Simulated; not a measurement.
## How far is this Mg2Zn3S5 from the hull?

Method: DFT PBE, scalar-relativistic, plane waves, PAW. All cells share a 420 eV cutoff and Γ-centred k meshes spaced at most about 0.3 Å⁻¹ (2π included). No spin polarisation.

Formation energies are uncorrected and refer to the elements' standard structures at the same level.

Temperature and zero-point effects are left out. The reference form of S is held partly by dispersion forces, which this level lacks.

The competitors are the elements and 17 reference phases of this chemical system (from databases or known types, among them Mg15Zn, Mg2Zn, Mg2Zn11, Mg3Zn, Mg5Zn, MgS, MgS2, MgS3), relaxed at the same level; some compounds that the Crystallography Open Database lists (Mg21Zn25, Mg4Zn7) aren't among them, so the margin is a lower bound.

The candidate was reached from: Mg and Zn ordered on rock salt sites.

```xyz
10
Lattice="-1.8236 1.8236 12.8824 1.8236 -1.8236 12.8824 1.8236 1.8236 -12.8824" Properties=species:S:1:pos:R:3 pbc="T T T"
Mg    0.0000    0.0000    5.1165
Mg    0.0000    0.0000   20.6482
Zn    0.0000    0.0000   15.4118
Zn    0.0000    0.0000   10.3530
Zn    0.0000    0.0000    0.0000
S     0.0000    0.0000   17.9932
S     0.0000    0.0000    7.7715
S     0.0000    0.0000   23.2534
S     0.0000    0.0000   12.8824
S     0.0000    0.0000    2.5113
```

Q: Into what would it decompose?

A: Its formation energy is -0.873 eV/atom. The lowest competing mixture at this composition is this:

```tsv
phase	space group	source	share of atoms	ΔE_f (eV/atom)
MgS	Fm-3m (No. 225)	textbook type	0.4000	-1.444
ZnS	F-43m (No. 216)	COD	0.6000	-0.822
```

The mixture lies at -1.071 eV/atom, and the candidate lies at least 198 meV/atom above it. The candidate matches no cell in the subsets of the Crystallography Open Database and the Materials Project at hand. Whether it is a true minimum wasn't tested by phonons.
